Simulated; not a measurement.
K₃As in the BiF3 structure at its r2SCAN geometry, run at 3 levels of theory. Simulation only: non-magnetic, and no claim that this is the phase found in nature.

The HSE06+SOC input:
```yaml
crystal:
  lattice:
    - [0.0, 4.0271488935, 4.0271488935]
    - [4.0271488935, 0.0, 4.0271488935]
    - [4.0271488935, 4.0271488935, 0.0]
  atoms:
    - { symbol: K, position: [0.25, 0.25, 0.25] }
    - { symbol: K, position: [0.75, 0.75, 0.75] }
    - { symbol: K, position: [0.5, 0.5, 0.5] }
    - { symbol: As, position: [0.0, 0.0, 0.0] }
kpoints:
  mp_grid: { grid: [4, 4, 4] }
  band_path:
    path:
      - [0.0, 0.0, 0.0]
      - [0.5, 0.0, 0.5]
      - [0.625, 0.25, 0.625]
      - [0.375, 0.375, 0.75]
      - [0.5, 0.5, 0.5]
      - [0.5, 0.25, 0.75]
      - [0.0, 0.5, 0.5]
    npoints: 1
hamiltonian:
  xc: hse06
scf:
  occupations: { method: fermi_dirac, width: 0.02 }
  n_extra_bands: 10
magnetization:
  noncollinear: true
  spin_orbit: true
output:
  eigenvalues: true
```

Main results, then, where recorded, the levels near the gap in eV from the Fermi energy (columns number the bands from 0), one row a point of the path (Γ, X, U, K, L, W, X):
```
Crystal: 4 atoms, lattice volume = 130.624 Å³
Symmetry: 48 space group operations + 48 with time reversal
Magnetic group: BNS 225.117 (UNI 1619)
```
```
Basis set: ecut = 420 eV, 2637 PW (Γ)
k-points: 8 of 64
SCF 1 stopped early in 6 iterations: F = -9470.803516 eV  dr2 = 5.21e-6
Exchange kernel: α = 0.2500, screened, ω = 0.2079 Å⁻¹, Wigner–Seitz truncation, v(0) = 1046.3147 eV·Å³, q-mesh 4×4×4
SCF 2 stopped early in 6 iterations: F = -9473.508215 eV  dr2 = 1.42e-6
hybrid outer 1: dexx = +9.215e-3 eV, tail = 4.81e-5 eV
SCF 3 converged in 4 iterations: F = -9473.508567 eV  dr2 = 7.21e-8
hybrid outer 2: dexx = +3.900e-7 eV, tail = 1.75e-7 eV, Δε = 4.38e-3 eV
Free energy (F): -9473.508568 eV
Fermi energy:    5.372429 eV
```
```tsv
band_32	band_33	band_34	band_35	band_36	band_37	band_38	band_39	band_40	band_41	band_42	band_43	band_44	band_45	band_46	band_47
-15.793	-15.793	-9.785	-9.785	-0.864	-0.864	-0.644	-0.644	-0.644	-0.644	0.593	0.593	3.004	3.004	3.004	3.004
-15.805	-15.805	-9.558	-9.558	-1.786	-1.786	-0.770	-0.770	-0.642	-0.642	1.826	1.826	2.370	2.370	4.543	4.543
-15.818	-15.818	-9.556	-9.556	-1.561	-1.561	-1.199	-1.199	-0.750	-0.750	2.224	2.224	3.057	3.057	4.537	4.537
-15.818	-15.818	-9.556	-9.556	-1.561	-1.561	-1.199	-1.199	-0.750	-0.750	2.224	2.224	3.057	3.057	4.537	4.537
-15.840	-15.840	-9.587	-9.587	-1.924	-1.924	-0.888	-0.888	-0.751	-0.751	2.800	2.800	3.941	3.941	3.972	3.972
-15.820	-15.820	-9.553	-9.553	-1.399	-1.399	-1.280	-1.280	-0.898	-0.898	2.249	2.249	3.659	3.659	3.687	3.687
-15.805	-15.805	-9.558	-9.558	-1.786	-1.786	-0.770	-0.770	-0.642	-0.642	1.826	1.826	2.370	2.370	4.543	4.543
```


DDH-PBE0. Against the first input these blocks differ (the band path and keys that only write files left aside):
```yaml
crystal:
  # lattice and atoms as above
  host: atoms
hamiltonian:
  xc:
    exchange: pbe
    correlation: pbe
    exx: { coeff: inverse_dielectric }
scf:
  occupations: { method: fixed }
  n_extra_bands: 5
output:
  forces: true
  stress: true
  eigenvalues: true
```
(magnetization left out)

```
ε∞ on k-mesh 4×4×4 of a primitive cell: xx 7.0704, yy 7.0704, zz 7.0704; 3/Tr ε∞, of that cell with its empty space = 0.14143423509214165
Basis set: ecut = 420 eV, 2637 PW (Γ)
k-points: 8 of 64
SCF 1 stopped early in 3 iterations: F = -9470.602767 eV  dr2 = 7.05e-6
SCF 2 stopped early in 6 iterations: F = -9473.156789 eV  dr2 = 1.66e-6
hybrid outer 1: dexx = +2.786e-3 eV, tail = 8.77e-6 eV
SCF 3 converged in 4 iterations: F = -9473.156868 eV  dr2 = 1.38e-10
hybrid outer 2: dexx = +7.253e-8 eV, tail = 1.33e-9 eV, Δε = 1.66e-3 eV
Free energy (F): -9473.156868 eV
Fermi energy:    4.653843 eV
--- Stress (GPa, compression-positive) ---
        0.529180       0.000000       0.000000
        0.000000       0.529180       0.000000
        0.000000       0.000000       0.529180
  P = ⅓ Tr σ = 0.5292 GPa (5.292 kbar)
```
```tsv
band_16	band_17	band_18	band_19	band_20	band_21	band_22	band_23
-14.682	-8.779	-0.015	-0.015	-0.015	1.354	3.746	3.746
-14.676	-8.570	-1.068	0.000	0.000	2.614	3.129	5.226
-14.680	-8.569	-0.841	-0.498	-0.055	3.003	3.811	5.241
-14.680	-8.569	-0.841	-0.498	-0.055	3.003	3.811	5.241
-14.728	-8.597	-1.216	-0.124	-0.124	3.568	4.661	4.744
-14.684	-8.566	-0.627	-0.627	-0.207	3.026	4.409	4.409
-14.676	-8.570	-1.068	0.000	0.000	2.614	3.129	5.226
```

With DDH-PBE0 the valence top lies at X and the conduction bottom at Γ, 1.35 eV higher; the smallest vertical gap, at Γ, is 1.37 eV. Least and direct gap differ so little that the kind isn't settled. At this geometry DDH-PBE0 finds +0.5 GPa, compression counted positive: its own equilibrium volume is larger. (The program warns that its thresholds are loose for a hybrid's stress.)

**Question.** In the first input these blocks are replaced (the band path and keys that only write files left aside):
```yaml
hamiltonian:
  xc: hf
scf:
  occupations: { method: fixed }
  n_extra_bands: 5
output:
  forces: true
  stress: true
  eigenvalues: true
```
(magnetization left out)
What comes out?

**Answer.**
```
Basis set: ecut = 420 eV, 2637 PW (Γ)
k-points: 8 of 64
SCF 1 stopped early in 4 iterations: F = -9364.922575 eV  dr2 = 4.25e-5
SCF 2 stopped early in 6 iterations: F = -9383.813648 eV  dr2 = 5.90e-4
hybrid outer 1: dexx = +6.658e-1 eV, tail = 1.10e-2 eV
SCF 3 stopped early in 6 iterations: F = -9383.834462 eV  dr2 = 1.71e-7
hybrid outer 2: dexx = +3.197e-4 eV, tail = 5.41e-5 eV, Δε = 1.07e-1 eV
SCF 4 converged in 4 iterations: F = -9383.834597 eV  dr2 = 1.01e-9
hybrid outer 3: dexx = +2.584e-6 eV, tail = 5.03e-7 eV, Δε = 2.91e-3 eV
SCF 5 converged in 2 iterations: F = -9383.834598 eV  dr2 = 8.26e-9
hybrid outer 4: dexx = +2.986e-8 eV, tail = 2.39e-8 eV, Δε = 3.43e-4 eV, ΔF = 1.27e-17 eV/Å
Free energy (F): -9383.834598 eV
Fermi energy:    3.090563 eV
--- Stress (GPa, compression-positive) ---
        2.141104       0.000000       0.000000
        0.000000       2.141104       0.000000
        0.000000       0.000000       2.141104
  P = ⅓ Tr σ = 2.1411 GPa (21.411 kbar)
```
```tsv
band_16	band_17	band_18	band_19	band_20	band_21	band_22	band_23
-18.971	-11.554	0.000	0.000	0.000	6.401	9.161	9.161
-18.964	-11.200	-1.333	-0.083	-0.083	7.632	8.361	11.247
-18.968	-11.198	-1.048	-0.616	-0.123	8.131	9.164	11.023
-18.968	-11.198	-1.048	-0.616	-0.123	8.131	9.164	11.023
-19.018	-11.245	-1.477	-0.160	-0.160	8.802	10.130	10.130
-18.973	-11.192	-0.781	-0.781	-0.292	8.174	9.929	9.929
-18.964	-11.200	-1.333	-0.083	-0.083	7.632	8.361	11.247
```
The Hartree-Fock gap is direct at Γ: 6.40 eV. At this geometry Hartree-Fock finds +2.1 GPa, compression counted positive: its own equilibrium volume is larger. (The program warns that its thresholds are loose for a hybrid's stress.)

Totals of different functionals, or with and without spin-orbit coupling, can't be compared.

Only the levels marked +SOC include spin-orbit coupling.

The meshes of the hybrids are coarse, so their gaps aren't converged to the digits shown.

Run times: 7 timed runs behind this (inputs of 4 atoms) took 4 s to 13 min of wall time each (median 49 s), on 2 threads of Arm Neoverse V1. Among them: PBE band structure, 4 s; PBE relaxation, 9.7 s; r2SCAN relaxation, 16 s. Launch command: `dft run input.yaml --threads 2 --pin off --max-ram 2211MiB --backend cpu --events-out ev --progress --plain --runs-dir out`. Each time covers all that its run computed. The machines were shared with other jobs. The program was a development build.
